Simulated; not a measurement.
Level of theory: DFT PBE, scalar-relativistic, plane waves, PAW. All cells share a 420 eV cutoff and Γ-centred k meshes spaced about 0.3 Å⁻¹ or finer (0.25 for metals, 2π included). No spin polarisation.

These are static total energies at zero pressure.

Two relaxed structures of Li₂Ge₄N:

A.

Space group P-6m2 (No. 187). a = 3.989 Å, b = 3.989 Å, c = 8.686 Å, α = 90.00°, β = 90.00°, γ = 120.00°
```csv
atom,site,symmetry,x,y,z
Li,1c,-6m2,0.3333,0.6667,0.0000
Li,1e,-6m2,0.6667,0.3333,0.0000
Ge,2g,3m.,0.0000,0.0000,0.2386
Ge,2h,3m.,0.3333,0.6667,0.6496
N,1a,-6m2,0.0000,0.0000,0.0000
```

B.

Space group R-3m:H (No. 166). a = 4.272 Å, b = 4.272 Å, c = 22.975 Å, α = 90.00°, β = 90.00°, γ = 120.00°
| atom | site | symmetry | x | y | z |
| --- | --- | --- | --- | --- | --- |
| Li | 6c | 3m | 0.3333 | 0.6667 | 0.9809 |
| Ge | 6c | 3m | 0.0000 | 0.0000 | 0.9161 |
| Ge | 6c | 3m | 0.6667 | 0.3333 | 0.7792 |
| N | 3a | -3m | 0.0000 | 0.0000 | 0.0000 |

Question: Which would you expect to be lower, and how large is the difference?

Answer: They are level within the accuracy (under 1 meV/atom apart). A has space group P-6m2 (No. 187), 17.1 Å³/atom and no gap on its mesh; B has space group R-3m (No. 166), 17.3 Å³/atom and no gap. Counting Ge or Li atoms around N (for each partner element, those within 1.25 times its shortest distance or 1.15 times the sum of covalent radii, where it is the nearest in units of that sum or under 1.3; a plus sign parts groups by distance over the sum of covalent radii), A has N 8 and B has N 2+6. A and B both hold Ge–Ge nets. In A, Li on its first site is surrounded by 3 N at 2.30 Å, 3 Li at 2.30 Å and 8 Ge at 3.04–3.10 Å; around Ge on its first site lie 1 N at 2.07 Å and 3 Ge at 2.50 Å; around N lie 2 Ge at 2.07 Å and 6 Li at 2.30 Å; 2 more sites not described. In B, Li is surrounded by 3 N at 2.51 Å, 3 Li at 2.62 Å and 4 Ge at 2.88–3.03 Å; Ge on its first site is surrounded by 1 N at 1.93 Å, 3 Ge at 2.55 Å and 3 Li at 2.88 Å; N has 2 Ge at 1.93 Å and 6 Li at 2.51 Å; 1 more site not described. Both come from trial cells of a structure search, whose lowest cell (P4/mmm, 16.1 Å³/atom) lies 110 meV/atom below the lower of the two.

The k mesh leaves some 4 meV/atom of noise in the energy of each metallic cell. Cells relaxed within their symmetry can be saddle points. Some types were kept out of the candidates beforehand, so the set may lack a known form.

Cost: 3 of the runs behind this (PBE cell relaxation; inputs of 7 atoms) took 71 s to 5.5 min of wall time each, on one thread of Arm Neoverse V2. Launch command: `dft run input.yaml --threads 1 --pin off --max-ram 2560MiB --backend cpu --events-out ev --progress --plain --runs-dir out`. The hosts were shared, and the program was a development build.
